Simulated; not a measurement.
The calculation used DFT PBE, scalar-relativistic, plane waves, PAW. All cells share a 420 eV cutoff and Γ-centred k meshes spaced at most about 0.3 Å⁻¹ (about 0.25 or finer for metals, 2π included). No spin polarisation in the final relaxations.

All energies are static (0 K, no zero-point motion). All come from trial cells, and lower structures may exist.

Question: Order these relaxed structures of Te by energy, lowest first, with the energy over the lowest of them.
A.

```
CELL_PARAMETERS angstrom
0.00000 3.18627 5.29730
3.15851 0.00000 5.29730
3.15851 3.18627 0.00000
ATOMIC_POSITIONS crystal
Te 0.50000 0.50000 0.50000
Te 0.00000 0.50000 0.50000
Te 0.50000 0.00000 0.00000
```

B.

```
CELL_PARAMETERS angstrom
-3.97982 3.97982 3.18855
3.97982 -3.97982 3.18855
3.97982 3.97982 -3.18855
ATOMIC_POSITIONS crystal
Te 0.00000 0.00000 0.00000
Te 0.75000 0.25000 0.50000
Te 0.37500 0.62500 0.75000
Te 0.37500 0.12500 0.75000
Te 0.37500 0.62500 0.25000
Te 0.87500 0.62500 0.25000
```

Answer: B (0 meV/atom), A (16 meV/atom). Forms: B I4_1/amd; A Fmmm. Counting all near atoms (those within 1.25 times the shortest such distance or 1.15 times the sum of covalent radii; a slash parts the counts of unlike sites): B has Te 4/6; A has Te 4/6.

Spin–orbit coupling, which can matter for Te, is left out. Cells relaxed within their symmetry can be saddle points. The part of the Crystallography Open Database at hand lists Te in space groups No. 12, 152, 154; no cell shown has one of them. Some structure types and database cells were kept out of the candidates from the start, so a known form may be missing.

Of two of the runs behind this (PBE cell relaxation; inputs of 3 to 6 atoms), the shorter needed 65 s of wall time and the longer 4 min, on one thread of AMD EPYC 9R45 (Zen 5) or Arm Neoverse V1. Launch command: `dft run input.yaml --threads 1 --pin off --max-ram 2560MiB --backend cpu --events-out ev --progress --plain --runs-dir out`. The hosts were shared, and the program was a development build.
